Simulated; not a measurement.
**A decomposition energy, worked out: Mg5ZnS6**

Method: DFT PBE, scalar-relativistic, plane waves, PAW. All cells share a 420 eV cutoff and Γ-centred k meshes spaced at most about 0.3 Å⁻¹ (2π included). No spin polarisation.

Formation energies are uncorrected and refer to the elements' standard structures at the same level.

All energies are static (0 K, no zero-point motion). The reference form of S is held partly by dispersion forces, which this level lacks.

A trial structure of Mg5ZnS6 (reached from: Mg and Zn ordered on rock salt sites; relaxed: space group P4/mmm (No. 123), a = 3.685 Å, c = 15.628 Å) has a formation energy of -1.283 eV/atom. At its composition the lowest mixture among the elements and 17 reference phases computed alike (known compounds that weren't computed, and may change it: Mg21Zn25, Mg4Zn7) consists of these:

```tsv
phase	source	ΔE_f (eV/atom)
MgS (Fm-3m)	textbook type	-1.444
ZnS (F-43m)	COD	-0.822
```

Question: Write the balanced decomposition and find its energy per atom, per formula unit and per mole of formula units.

Answer: Balancing Mg, Zn and S gives Mg5ZnS6 → 5 MgS + ZnS. The left side holds 12 atoms, and the products take 10/12 (MgS) and 2/12 (ZnS) of them. The mixture therefore lies at 10/12 × (-1.444) + 2/12 × (-0.822) = -1.340 eV/atom. The reaction energy is -1.340 − (-1.283) = -0.057 eV/atom. Times 12 atoms that is -0.684 eV per Mg5ZnS6, and times 96.485 it is -66 kJ per mole of Mg5ZnS6. Decomposition is downhill, so the trial structure is unstable against this mixture.
